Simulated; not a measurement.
Theory: DFT PBE, scalar-relativistic, plane waves, PAW. All cells share a 420 eV cutoff and Γ-centred k meshes spaced at most about 0.3 Å⁻¹ (about 0.25 or finer for metals, 2π included). No spin polarisation.

These are static total energies at zero pressure.

Compare these two cells of In2GeO2, each relaxed at this level.

A.

```xyz
5
Lattice="-1.6053 1.6053 7.7712 1.6053 -1.6053 7.7712 1.6053 1.6053 -7.7712" Properties=species:S:1:pos:R:3 pbc="T T T"
In    0.0000    0.0000    5.3062
In    0.0000    0.0000   10.2362
Ge    0.0000    0.0000    0.0000
O     0.0000    0.0000    3.0339
O     0.0000    0.0000   12.5085
```

B.

```xyz
5
Lattice="-2.8118 2.8118 4.0689 2.8118 -2.8118 4.0689 2.8118 2.8118 -4.0689" Properties=species:S:1:pos:R:3 pbc="T T T"
In    0.0000    2.8118    0.0000
In    2.8118    0.0000    0.0000
Ge    0.0000    0.0000    4.0689
O     0.0000    2.8118    2.0345
O     2.8118    0.0000    2.0345
```

Task: Which is lower in energy, and by how much?

Result: A is lower, by 0.52 eV/atom. A has space group I4/mmm (No. 139), 16.0 Å³/atom and no gap on its mesh; B has space group I4/mmm (No. 139), 25.7 Å³/atom and no gap. The shortest distance is 2.27 Å (In–O) in A and 2.03 Å (In–O) in B. In A, In has 5 O at 2.27–2.34 Å, 4 In at 3.21 Å and 4 Ge at 3.35 Å; around Ge lie 2 O at 3.03 Å, 4 Ge at 3.21 Å and 8 In at 3.35 Å; O has 5 In at 2.27–2.34 Å, 4 O at 2.84 Å and 1 Ge at 3.03 Å. In B, In is surrounded by 2 O at 2.03 Å and 2 Ge at 2.81 Å; around Ge lie 4 In at 2.81 Å and 8 O at 3.47 Å; around O lie 2 In at 2.03 Å and 4 Ge at 3.47 Å. Both come from invented guesses. The lowest form computed isn't among them: it has space group P3m1 (No. 156), 20.5 Å³/atom and lies 21 meV/atom below the best shown.

Weakly bound directions are ill-defined at this level, which has no dispersion term (I4/mmm at 16.0 Å³/atom), and this can change margins and order among such cells. Cells relaxed within their symmetry can be saddle points. Some types were kept out of the candidates beforehand, so the set may lack a known form.
